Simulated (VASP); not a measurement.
# VASP 6.6.1 run: GaAs

INCAR

```
PREC = Accurate
SIGMA = 0.02
EDIFF = 1E-7
NSW = 0
LCHARG = .FALSE.
NELM = 81
ISIF = 2
ENCUT = 520
LREAL = .FALSE.
LWAVE = .FALSE.
ISMEAR = -1
GGA = PE
IBRION = -1
NBANDS = 16
LASPH = .FALSE.
```

KPOINTS

```
KPOINTS created by Atomic Simulation Environment
0
Monkhorst-Pack
8 8 8
0 0 0
```

POSCAR

```
Ga As
 1.0000000000000000
     0.0410876768000000    2.8316764961000001    2.8316764961000001
     2.8316764961000001    0.0410876768000000    2.8316764961000001
     2.8316764961000001    2.8316764961000001    0.0410876768000000
 Ga  As
   1   1
Cartesian
  0.0056029329173430  0.0056029329173430  0.0056029329173430
  1.4205072343326572  1.4205072343326572  1.4205072343326570
```

The recommended PBE PAW datasets give the neutral cell 18 valence electrons.

Command

```
mpirun -np 1 vasp_std
```

OSZICAR

```
N       E                     dE             d eps       ncg     rms          rms(c)
DAV:   1     0.823528818085E+02    0.82353E+02   -0.89882E+03  1976   0.157E+03
DAV:   2    -0.204459705668E+01   -0.84397E+02   -0.80413E+02  2280   0.306E+02
DAV:   3    -0.829802345188E+01   -0.62534E+01   -0.62353E+01  2312   0.654E+01
DAV:   4    -0.838933733653E+01   -0.91314E-01   -0.91304E-01  2432   0.875E+00
DAV:   5    -0.839065182838E+01   -0.13145E-02   -0.13145E-02  2352   0.930E-01    0.296E+00
DAV:   6    -0.824340894771E+01    0.14724E+00   -0.21098E-01  2960   0.800E+00    0.179E+00
DAV:   7    -0.822275764204E+01    0.20651E-01   -0.65638E-02  2352   0.189E+00    0.563E-01
DAV:   8    -0.822351509689E+01   -0.75745E-03   -0.10425E-02  2336   0.116E+00    0.114E-01
DAV:   9    -0.822389477664E+01   -0.37968E-03   -0.91865E-04  2376   0.353E-01    0.489E-02
DAV:  10    -0.822396115452E+01   -0.66378E-04   -0.73567E-05  2616   0.951E-02    0.266E-02
DAV:  11    -0.822400918120E+01   -0.48027E-04   -0.66818E-05  2168   0.645E-02    0.274E-03
DAV:  12    -0.822400946578E+01   -0.28458E-06   -0.14152E-06  2472   0.180E-02    0.145E-03
DAV:  13    -0.822400967990E+01   -0.21412E-06   -0.47950E-07  2328   0.451E-03    0.620E-04
DAV:  14    -0.822400966967E+01    0.10230E-07   -0.82787E-09  1776   0.698E-04
   1 F= -.82240097E+01 E0= -.82240097E+01  d E =-.398923E-11
```

From OUTCAR

```
k-points           NKPTS =     60   k-points in BZ     NKDIM =     60   number of bands    NBANDS=     16

   NELECT =      18.0000    total number of electrons

   dimension x,y,z NGX =    30 NGY =   30 NGZ =   30
   dimension x,y,z NGXF=    60 NGYF=   60 NGZF=   60

  energy-cutoff  :      520.00
  volume of cell :       44.42
      direct lattice vectors                 reciprocal lattice vectors
     0.041087677  2.831676496  2.831676496    -0.180464199  0.177883112  0.177883112
     2.831676496  0.041087677  2.831676496     0.177883112 -0.180464199  0.177883112
     2.831676496  2.831676496  0.041087677     0.177883112  0.177883112 -0.180464199

 k-points in reciprocal lattice and weights: KPOINTS created by Atomic Simulation Env
   0.06250000  0.06250000  0.06250000       0.004
   0.18750000  0.06250000  0.06250000       0.012
   0.31250000  0.06250000  0.06250000       0.012
   0.43750000  0.06250000  0.06250000       0.012
  -0.43750000  0.06250000  0.06250000       0.012
  -0.31250000  0.06250000  0.06250000       0.012
  -0.18750000  0.06250000  0.06250000       0.012
  -0.06250000  0.06250000  0.06250000       0.012
   ...

 E-fermi :   4.5149

 k-point     1 :       0.0625    0.0625    0.0625
  band No.  band energies     occupation
      1     -10.7508      2.00000
      2     -10.7459      2.00000
      3     -10.7459      2.00000
      4     -10.6643      2.00000
      5     -10.6643      2.00000
      6      -8.7126      2.00000
      7       3.1459      2.00000
      8       4.0893      2.00000
      9       4.0893      2.00000
     10       5.3712      0.00000
     11       7.7603      0.00000
     12       7.9980      0.00000
     13       7.9980      0.00000
     14      11.9832      0.00000
     15      13.9225      0.00000
     16      13.9225      0.00000

 k-point     2 :       0.1875    0.0625    0.0625
  band No.  band energies     occupation
      1     -10.7696      2.00000
      2     -10.7419      2.00000
      3     -10.7399      2.00000
      4     -10.6654      2.00000
      5     -10.6637      2.00000
      6      -8.4657      2.00000
      7       1.6542      2.00000
      8       3.2380      2.00000
      9       3.9497      2.00000
     10       6.1094      0.00000
     11       8.1506      0.00000
     12       8.2166      0.00000
     13       8.8884      0.00000
     14      12.8455      0.00000
     15      13.0052      0.00000
     16      13.5097      0.00000

 k-point     3 :       0.3125    0.0625    0.0625
  band No.  band energies     occupation
      1     -10.8015      2.00000
      2     -10.7337      2.00000
      3     -10.7317      2.00000
      4     -10.6646      2.00000
      5     -10.6630      2.00000
      6      -7.8936      2.00000
      7      -0.3918      2.00000
      8       2.6746      2.00000
      9       3.4864      2.00000
     10       5.8737      0.00000
     11       8.6821      0.00000
     12       8.8257      0.00000
     13      10.4161      0.00000
     14      12.8359      0.00000
     15      13.0562      0.00000
     16      13.9705      0.00000

 ...

  Total        1.3464833      1.3464833      1.3464833     -0.2481436     -0.2481436     -0.2481436
  in kB       48.5631415     48.5631415     48.5631415     -8.9497099     -8.9497099     -8.9497099
  external PRESSURE =      48.5631415 kB  Pullay stress =       0.0000000 kB

 POSITION                                       TOTAL-FORCE (eV/Angst)
 -----------------------------------------------------------------------------------
      0.00560      0.00560      0.00560         0.010064      0.010064      0.010064
      1.42051      1.42051      1.42051        -0.010064     -0.010064     -0.010064
 -----------------------------------------------------------------------------------
    total drift:                                0.000157      0.000157      0.000157

  FREE ENERGIE OF THE ION-ELECTRON SYSTEM (eV)
  ---------------------------------------------------
  free  energy   TOTEN  =        -8.2240096697 eV

  energy  without entropy=       -8.2240096697  energy(sigma->0) =       -8.22400967
```

It converged. Results: gap between bands v and c on the k mesh 1.28 eV; least direct gap on the k mesh 1.28 eV; pressure 4.9 GPa; largest force 0.02 eV/Å. Band v is the last that the valence electrons fill when counted band by band, and c is the next.

The shifted mesh misses Γ, so a band edge there is missed.

On sound settings PBE gives a gap of 0.57 eV on its mesh and a pressure of 4.8 GPa for the intended cell.

The run took about 48 s on one core of a shared host (Intel Xeon Platinum 8488C) and held 0.19 GiB at most.
